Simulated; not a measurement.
These are results of DFT PBE, scalar-relativistic, plane waves, PAW, and for the lanthanide a 4f-in-core norm-conserving potential, in the program, not measurements. Settings: cutoff 690 eV, Γ-centred meshes spaced at most about 0.3 Å⁻¹, and about 0.25 Å⁻¹ or finer for metals (2π included), Gaussian smearing. Spin is collinear.

These are static total energies at zero pressure.

Two forms of HoNbTe₃ were relaxed alike.

A. (parallel moments up to 3.2 μB, with smaller opposite ones on Te)

```yaml
crystal:
  lattice:
    - [5.72624, 0.00000, 0.00000]
    - [0.00000, 5.72624, 0.00000]
    - [0.00000, 0.00000, 5.72624]
  atoms:
    - { symbol: Ho, position: [0.50000, 0.50000, 0.50000] }
    - { symbol: Nb, position: [0.00000, 0.00000, 0.00000] }
    - { symbol: Te, position: [0.50000, 0.50000, 0.00000] }
    - { symbol: Te, position: [0.00000, 0.50000, 0.50000] }
    - { symbol: Te, position: [0.50000, 0.00000, 0.50000] }
```

B. (parallel moments up to 0.2 μB)

```yaml
crystal:
  lattice:
    - [5.41724, 0.00000, 0.00000]
    - [0.00000, 5.41724, 0.00000]
    - [0.00000, 0.00000, 5.41724]
  atoms:
    - { symbol: Ho, position: [0.50000, 0.50000, 0.50000] }
    - { symbol: Nb, position: [0.00000, 0.00000, 0.00000] }
    - { symbol: Te, position: [0.00000, 0.50000, 0.00000] }
    - { symbol: Te, position: [0.00000, 0.00000, 0.50000] }
    - { symbol: Te, position: [0.50000, 0.00000, 0.00000] }
```

Task: Which placement of the atoms is lower in energy, and by how much?

Result: B is lower, by 0.52 eV/atom. The two share one framework of sites and differ in which element sits where. A has the cubic perovskite type, space group Pm-3m (No. 221), 37.6 Å³/atom and no gap on its mesh; B has the cubic perovskite type, space group Pm-3m (No. 221), 31.8 Å³/atom and no gap. Counting Te atoms around Ho and Nb (those within 1.25 times the shortest such distance or 1.15 times the sum of covalent radii, 1.27 where that leaves under three; the shortest distance is added where it exceeds 1.18 times the sum of covalent radii), A has Ho 6, Nb 12 from 4.0 Å and B has Ho 12, Nb 6. The denser one is the lower, and pressure would at first widen the difference. In A, around Ho lie 6 Te at 2.86 Å; Nb is surrounded by 12 Te at 4.05 Å; Te has 2 Ho at 2.86 Å, 4 Nb at 4.05 Å and 8 Te at 4.05 Å. In B, Ho is surrounded by 12 Te at 3.83 Å; around Nb lie 6 Te at 2.71 Å; around Te lie 2 Nb at 2.71 Å, 4 Ho at 3.83 Å and 8 Te at 3.83 Å. Both come from invented guesses. The lowest form computed isn't among them: it has space group P6_3/mmc (No. 194), 28.6 Å³/atom and lies 0.33 eV/atom below the best shown.

These runs have no spin–orbit coupling, which can matter for Te. The magnetic state reached may not be the lowest.

The lanthanide is trivalent by construction, without f bands, f moments or other valences.
